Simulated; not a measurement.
Relaxed sheet of Zr$_{2}$CCl$_{2}$ (a trial structure of the M2XT2 hcp type):

```
CELL_PARAMETERS angstrom
3.34742 0.00000 0.00000
-1.67371 2.89895 0.00000
0.00000 0.00000 36.36168
ATOMIC_POSITIONS crystal
Zr 0.33333 0.66667 0.50208
Zr 0.66667 0.33333 0.43297
C 0.00000 0.00000 0.46753
Cl 0.00000 0.00000 0.55229
Cl 0.00000 0.00000 0.38276
```

Computed with DFT PBE+D3(BJ), scalar-relativistic, plane waves, PAW. Settings: cutoff 420 eV, Γ-centred mesh 12×12×1 on the computed 5-atom cell, Gaussian smearing of 0.10 eV; no spin polarisation. No periodic images along c.

Atoms relax at each strain; stress is positive in compression. Unstrained: gap none (metal or semimetal), thickness 6.164 Å.

**Question.** Which strain in the plane gives ΔE (meV/cell) = 55.9, σxx (N/m) = 4.96, σyy (N/m) = 4.96?

**Answer.** Biaxial strain of -2 %. Stress that grows in proportion gives ΔE = ½σεA, with A = 9.70 Å² unstrained and both stresses added, so ε is about -1.9 %; positive stress means squeezing. The gap is then none (metal or semimetal).

Wall times with 5 atoms in the input, where recorded: PBE+D3(BJ) cell relaxation, 31 s; PBE+D3(BJ) relaxation (5 runs), 47 to 71 s each. They ran on one thread (processor not recorded). This isn't a like-for-like benchmark. The program was a development build.
